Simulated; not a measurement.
Elements on the sites of an ideal diamond lattice, at a guessed lattice constant:

```
CELL_PARAMETERS angstrom
2.77405 2.77405 5.54811
-2.77405 -2.77405 5.54811
8.32216 -5.54811 2.77405
ATOMIC_POSITIONS crystal
Si 0.40000 0.00000 0.20000
Si 0.30000 0.50000 0.40000
Si 0.80000 0.00000 0.40000
Si 0.70000 0.50000 0.60000
Si 0.50000 0.50000 0.00000
Si 0.90000 0.50000 0.20000
Si 0.47500 0.37500 0.80000
Si 0.97500 0.87500 0.80000
Si 0.07500 0.37500 0.60000
Si 0.87500 0.37500 0.00000
Ge 0.20000 0.00000 0.60000
Ge 0.10000 0.50000 0.80000
Ge 0.60000 0.00000 0.80000
Ge 0.00000 0.00000 0.00000
Ge 0.57500 0.87500 0.60000
Ge 0.37500 0.87500 0.00000
Ge 0.77500 0.87500 0.20000
Ge 0.67500 0.37500 0.40000
Ge 0.17500 0.87500 0.40000
Ge 0.27500 0.37500 0.20000
```

Cell and atoms were relaxed without symmetry on coarser meshes and computed once more. Computed with DFT PBEsol, scalar-relativistic, plane waves, PAW.

Cutoff 420 eV; k points 6×5×4 on the computed 20-atom cell (Γ-centred); Gaussian smearing, width 0.02 eV; no spin polarisation.

The relaxation ran on 2×2×2 (shifted) k points with a smearing of 0.1 eV, from sites shaken by 0.02 Å.

Task: What does the relaxation give?

Result: A volume of 21.34 Å³/atom and a gap on the mesh of 0.43 eV. It lies 0.01 eV/atom above the elements' standard states (static lattices, no corrections for gases). The atoms leave their sites by 0.03 Å (root mean square) and 0.06 Å at most, and the cell stretches by up to 0.8 % at fixed volume.

```yaml
crystal:
  lattice:
    - [2.79338, 2.79096, 5.51435]
    - [-2.80080, -2.80047, 5.52282]
    - [8.31229, -5.51668, 2.75848]
  atoms:
    - { symbol: Si, position: [0.39784, 0.99766, 0.20168] }
    - { symbol: Si, position: [0.29593, 0.49714, 0.40172] }
    - { symbol: Si, position: [0.79863, 0.99823, 0.39925] }
    - { symbol: Si, position: [0.70371, 0.49778, 0.60164] }
    - { symbol: Si, position: [0.50495, 0.49786, 0.99880] }
    - { symbol: Si, position: [0.89770, 0.49698, 0.19878] }
    - { symbol: Si, position: [0.48046, 0.38007, 0.80011] }
    - { symbol: Si, position: [0.97698, 0.87682, 0.80038] }
    - { symbol: Si, position: [0.07387, 0.37764, 0.59928] }
    - { symbol: Si, position: [0.87287, 0.37787, 0.00090] }
    - { symbol: Ge, position: [0.19719, 0.00307, 0.60132] }
    - { symbol: Ge, position: [0.10272, 0.50216, 0.80017] }
    - { symbol: Ge, position: [0.60508, 0.00526, 0.80039] }
    - { symbol: Ge, position: [0.99794, 0.00328, 0.99959] }
    - { symbol: Ge, position: [0.57974, 0.87209, 0.59895] }
    - { symbol: Ge, position: [0.37825, 0.87219, 0.00176] }
    - { symbol: Ge, position: [0.77057, 0.87144, 0.20207] }
    - { symbol: Ge, position: [0.67282, 0.37313, 0.40150] }
    - { symbol: Ge, position: [0.17185, 0.87156, 0.39886] }
    - { symbol: Ge, position: [0.27434, 0.37256, 0.19891] }
```

The final mesh leaves forces up to 0.11 eV/Å and stresses up to 0.9 GPa: the relaxation ran on a coarser mesh, so the cell's shape, its bonds and its energy belong partly to that mesh.

An odd mesh misses points on the zone edge, so a gap read on it can be too wide.

Cost: 2 runs of about 10 core-minutes in all (earlier runs that led there not counted), on Arm Neoverse V2 (shared hosts).